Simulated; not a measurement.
Molecular dynamics on a 1×1×1 supercell (4 atoms) of MgGeSb2 (ordering on zincblende), relaxed with r2SCAN. Forces come from PBE: a Langevin thermostat at fixed volume, 1300 K, steps of 2 fs. Classical nuclei, no spin polarisation; a few dozen steps show the first response, not equilibrium. The structure comes from a prototype and may be hypothetical.

```yaml
crystal:
  lattice:
    - [2.2368272248, 1.2914328004, 7.3713003762]
    - [-2.2368272248, 1.2914328004, 7.3713003762]
    - [0.0, -2.5828656008, 7.3713003762]
  atoms:
    - { symbol: Mg, position: [1.0058516103, 0.0058516103, 0.0058516103] }
    - { symbol: Ge, position: [0.4932466676, 0.4932466676, 0.4932466676] }
    - { symbol: Sb, position: [0.3763498914, 0.3763498914, 0.3763498914] }
    - { symbol: Sb, position: [0.8745518306, 0.8745518306, 0.8745518306] }
kpoints:
  mp_grid: { grid: [4, 4, 4] }
hamiltonian:
  xc: pbe
scf:
  occupations: { method: fermi_dirac, width: 0.112 }
md:
  ensemble: nvt_langevin
  temperature: 1300
  timestep: 2.0
  n_steps: 20
  initial_velocities: maxwell_boltzmann
  seed: 7713
```

Run as `dft run input.yaml --threads 4 --pin off --max-ram 3686MiB --backend cpu --events-out ev --progress --plain --runs-dir out`. It took 100 s on 4 threads of Arm Neoverse N1, on a shared host, load about 0.8 per core; peak host memory 0.59 GiB.

```tsv
step	t (fs)	T (K)	free energy F from step 0 (meV/atom)	kinetic energy (meV/atom)	largest force (eV/Å)
0	0	975	0.0	126.0	0.41
1	2	946	-0.3	122.3	0.39
2	4	800	0.6	103.5	0.38
3	6	899	2.4	116.2	0.39
4	8	896	5.2	115.8	0.48
5	10	944	8.7	122.0	0.59
6	12	883	12.7	114.1	0.68
7	14	933	17.1	120.6	0.76
8	16	903	22.1	116.8	0.85
9	18	992	27.6	128.3	0.95
10	20	1016	34.8	131.3	1.06
11	22	936	43.3	121.0	1.18
12	24	744	52.4	96.1	1.29
13	26	672	61.2	86.9	1.38
14	28	700	68.9	90.4	1.44
15	30	658	75.5	85.1	1.46
16	32	664	81.1	85.8	1.45
17	34	778	86.9	100.5	1.43
18	36	842	92.3	108.8	1.40
19	38	816	96.3	105.5	1.34
20	40	664	99.9	85.9	1.28
```

The temperature starts at 975 K, is lowest at step 15 (658 K, 30 fs) and ends at 664 K. The thermostat hasn't had time to restore it. The atoms start on their lattice sites with kinetic energy alone, so much of it first passes into potential energy. The first value is 3/4 of the setting, since velocities are drawn without the motion of the centre of mass and T is counted over all atoms. By the last step the atoms have moved 0.22 Å in the root mean square, the drift of the whole cell taken out, 0.33 Å at most.

Positions (Å) and forces (eV/Å) at step 20:
```
Mg   2.513   1.311   7.195    -0.521  -0.660   0.960
Ge  -0.036  -0.055  10.995     0.046   0.615  -0.751
Sb  -0.017  -0.180   8.258     0.624   0.682   0.732
Sb  -0.033   0.088  19.330    -0.150  -0.638  -0.941
```

Overlapping bands make a metal at that level, for which these meshes are coarse; small forces, stresses and energy differences are uncertain. A small overlap in a semilocal functional can be an artefact that a hybrid or GW lifts.
